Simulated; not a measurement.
A plane-wave DFT run (scalar-relativistic PAW potentials unless the input names others): input and command.

```yaml
crystal:
  lattice:
    - [4.0415675737, 0.0, 0.0]
    - [0.0, 4.0415675737, 0.0]
    - [0.0, 0.0, 30.0]
  atoms:
    - { symbol: Zn, position: [0.0, 0.0, 0.5] }
    - { symbol: Zn, position: [0.5, 0.5, 0.5] }
    - { symbol: O, position: [0.0, 0.5, 0.510183893] }
    - { symbol: O, position: [0.5, 0.0, 0.489816107] }
  periodic: [true, true, false]
basis:
  ecutwfc: "120 eV"
kpoints:
  mp_grid: { grid: [8, 8, 1] }
hamiltonian:
  xc: pbe
  dispersion: d3bj
scf:
  occupations: { method: gaussian, width: 0.02 }
  max_iter: 50
output:
  forces: true
  eigenvalues: true
  stress: true
```

```bash
dft run input.yaml --threads 2 --pin off --max-ram 5120MiB --backend cpu --events-out ev --progress --plain --runs-dir out
```

Abridged log:
```
Basis set: ecut = 120 eV, 1449 PW (Γ), exchange–correlation on 30×30×216 points (8 copies of the dense FFT grid, shifted against one another)
Bands: 22, of which v1, the nominal top of the filled ones, is band 18 counted from 1 (17 counted from 0)
Symmetry: 16 space group operations
k-points: 15 of 64
SCF iter   1: F=—  HF=-7626.457443 eV  |F-HF|=—  |Δ(HF+E_count)|=         —  Δρ=2.27e-1  dr2=1.61e2  ethr=1.77e-3  ⟨swp⟩=8.7  Hψ=1940  notcnv=0
SCF iter   2: F=—  HF=-7551.907050 eV  |F-HF|=—  |Δ(HF+E_count)|=    7.46e1  Δρ=6.90e-2  dr2=7.02e2  ethr=1.77e-3  ⟨swp⟩=7.5  Hψ=3979  notcnv=0  recentre
automatic band count: the SCF goes on with 26 bands, as 22 were too few: the levels above may hold too much charge
SCF iter   3: F=—  HF=-7546.682311 eV  |F-HF|=—  |Δ(HF+E_count)|=    5.22e0  Δρ=6.74e-2  dr2=3.85e1  ethr=1.77e-3  ⟨swp⟩=6.7  Hψ=1800  notcnv=0  defer=39
SCF iter   4: F=—  HF=-7574.977597 eV  |F-HF|=—  |Δ(HF+E_count)|=    2.83e1  Δρ=1.17e-1  dr2=3.70e3  ethr=1.77e-3  ⟨swp⟩=4.8  Hψ=1346  notcnv=0  defer=40  recentre
SCF iter   5: F=—  HF=-7540.765920 eV  |F-HF|=—  |Δ(HF+E_count)|=    3.42e1  Δρ=2.20e-2  dr2=4.05e0  ethr=1.77e-3  ⟨swp⟩=3.9  Hψ=1013  notcnv=0  defer=53
SCF iter   6: F=—  HF=-7540.659144 eV  |F-HF|=—  |Δ(HF+E_count)|=   1.07e-1  Δρ=9.70e-3  dr2=2.45e0  ethr=1.77e-3  ⟨swp⟩=3.1  Hψ=729  notcnv=0  defer=51
SCF iter   7: F=—  HF=-7540.195772 eV  |F-HF|=—  |Δ(HF+E_count)|=   4.63e-1  Δρ=6.10e-3  dr2=1.28e0  ethr=1.77e-3  ⟨swp⟩=3.6  Hψ=699  notcnv=0  defer=51
SCF iter   8: F=—  HF=-7539.979590 eV  |F-HF|=—  |Δ(HF+E_count)|=   2.16e-1  Δρ=1.93e-3  dr2=5.72e-1  ethr=1.77e-3  ⟨swp⟩=6.0  Hψ=1078  notcnv=0  defer=54
   ...
SCF iter  11: F=—  HF=-7539.981006 eV  |F-HF|=—  |Δ(HF+E_count)|=   1.30e-2  Δρ=1.06e-3  dr2=5.42e-1  ethr=1.47e-3  ⟨swp⟩=1.0  Hψ=371  notcnv=0  defer=53
SCF iter  12: F=—  HF=-7539.907091 eV  |F-HF|=—  |Δ(HF+E_count)|=   7.39e-2  Δρ=1.74e-3  dr2=4.81e-1  ethr=1.47e-3  ⟨swp⟩=5.1  Hψ=532  notcnv=0  defer=55
SCF iter  13: F=—  HF=-7539.640211 eV  |F-HF|=—  |Δ(HF+E_count)|=   2.67e-1  Δρ=1.65e-3  dr2=2.21e-1  ethr=1.34e-3  ⟨swp⟩=8.7  Hψ=1515  notcnv=0  defer=37
SCF iter  14: F=—  HF=-7539.392144 eV  |F-HF|=—  |Δ(HF+E_count)|=   2.48e-1  Δρ=1.37e-3  dr2=2.91e-3  ethr=6.13e-4  ⟨swp⟩=6.5  Hψ=1036  notcnv=0  defer=56
SCF iter  15: F=—  HF=-7539.476816 eV  |F-HF|=—  |Δ(HF+E_count)|=   8.47e-2  Δρ=2.91e-4  dr2=2.33e-4  ethr=8.09e-6  ⟨swp⟩=4.7  Hψ=795  notcnv=0  defer=56
SCF iter  16: F=—  HF=-7539.485899 eV  |F-HF|=—  |Δ(HF+E_count)|=   9.08e-3  Δρ=3.88e-5  dr2=8.52e-6  ethr=6.47e-7  ⟨swp⟩=3.2  Hψ=747  notcnv=0  defer=56
SCF iter  17: F=—  HF=-7539.460886 eV  |F-HF|=—  |Δ(HF+E_count)|=   2.50e-2  Δρ=1.47e-5  dr2=1.38e-6  ethr=2.37e-8  ⟨swp⟩=3.5  Hψ=954  notcnv=0  defer=55
SCF iter  18: F=-7539.460887 eV  HF=-7539.460887 eV  |F-HF|=2.75e-8  |Δ(HF+E_count)|=   1.03e-6  Δρ=2.56e-6  dr2=5.51e-8  ethr=2.78e-10  ⟨swp⟩=23.7  Hψ=4430  notcnv=0
the search or the solves at the SCF's close seem to have found levels that the self-consistency loop had missed (the run counts 1). By its estimate they hold under 1e-12 electrons; where the run keeps them, the occupations were computed again with them
SCF 1 converged in 18 iterations: F = -7539.460887 eV  dr2 = 5.51e-8
SCF converged after 18 iterations
Free energy (F): -7539.460887 eV
Harris-Foulkes:  -7539.460887 eV  (|F-HF|=2.75e-8)
Internal energy: -7539.460887 eV  (E = F + TS)
E sigma→0 (E₀):  -7539.460887 eV
Fermi energy:    -10.321336 eV
  E_disp       = -0.368503  (pairwise vdW)
--- Forces (eV/Å), atoms counted from 1 ---
  atom   1  Zn     0.00000000     0.00000000     0.00000000
  atom   2  Zn     0.00000000     0.00000000     0.00000000
  atom   3  O      0.00000000     0.00000000    -1.29730976
  atom   4  O      0.00000000     0.00000000     1.29730976
--- 2D stress c σ (N/m, compression-positive) ---
       -7.920577       0.000000       0.000000
        0.000000      -7.920577       0.000000
        0.000000       0.000000       0.000000
  P = ½ c Tr σ = -7.9206 N/m
```

Task: What is wrong with this input?

Result: The fault is a cutoff far too low (basis.ecutwfc: 420 → "120 eV", the first being the value of the sound run). Setting it back cures it. The log, from which this was withheld above, says: «Warning: basis.ecutwfc = 120 eV is below the records' recommended 420 eV, and the density's cutoff is lower with it unless basis.ecutrho_ratio is high enough to keep the records' density cutoff: compare with a run at a higher cutoff» The run converged all the same, with an energy at zero smearing 58.3 eV/atom above the reference's, largest force 1.297 eV/Å, gap on the mesh 0.98 eV, so convergence alone doesn't show that an input is right. A reference run on usual settings, whose relaxation ended at this geometry, converged, and the end of its own relaxation has largest force 0.000 eV/Å, gap on the mesh 1.25 eV.

It took 3.5 s on 2 threads of Intel(R) Xeon(R) Platinum 8375C CPU @ 2.90GHz (Ice Lake), with other jobs on the host, peak memory 0.38 GiB.